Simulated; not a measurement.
CuO:

```xyz
4
Lattice="3.1755 0.0000 0.0000 0.0000 3.1755 0.0000 0.0000 0.0000 4.6495" Properties=species:S:1:pos:R:3 pbc="T T T"
Cu    0.0000    0.0000    0.0000
Cu    1.5877    1.5877    0.0000
O     1.5877    0.0000    1.2414
O     0.0000    1.5877    3.4081
```

The cell was built by a generator and needn't be a form met in nature.

Base run:

- Program: an electronic-structure code
- Functional: PBE
- Potentials or basis: built-in PAW
- Cutoff: 300 eV
- Density cutoff: 1200 eV
- k mesh: 8 × 8 × 6
- Occupations: fermi-dirac, width 0.05 eV
- Spin: no spin polarisation

Its results: band gap on the k mesh none (metal or under the smearing width); pressure 16.0 GPa; largest force 1.031 eV/Å.

The run is repeated on the same cell with these changes: cutoff from 300 eV to 420 eV (not typed: the program's choice for these potentials). What comes out?

Band gap on the k mesh none (metal or under the smearing width); pressure 16.8 GPa; largest force 0.903 eV/Å.

Caveats: so large a pressure means that the cell lies far from this level's equilibrium, or that cutoff or potentials fall short; the run has no spin polarisation; semilocal functionals often make such compounds metallic where correlation or magnetic order opens a gap, which also shifts bond lengths; the pressure holds a Pulay correction of +36.9 GPa for the finite cutoff (some runs); forces of over 1 eV/Å show positions far from the minimum, so gaps and moduli don't describe the material at rest (some runs); the cutoff lies under the one recommended for these potentials (some runs).

Wall-clock times with 4 atoms in the input: PBE single point, 1.5 s on 2 threads of Arm Neoverse V2; PBE band structure, 5.4 s on 2 threads of Arm Neoverse V1. Launch command: `dft run input.yaml --threads 2 --pin off --max-ram 5632MiB --backend cpu --events-out ev --progress --plain --runs-dir out`. This isn't a like-for-like benchmark. The hosts were shared with other jobs. The program was a development build.
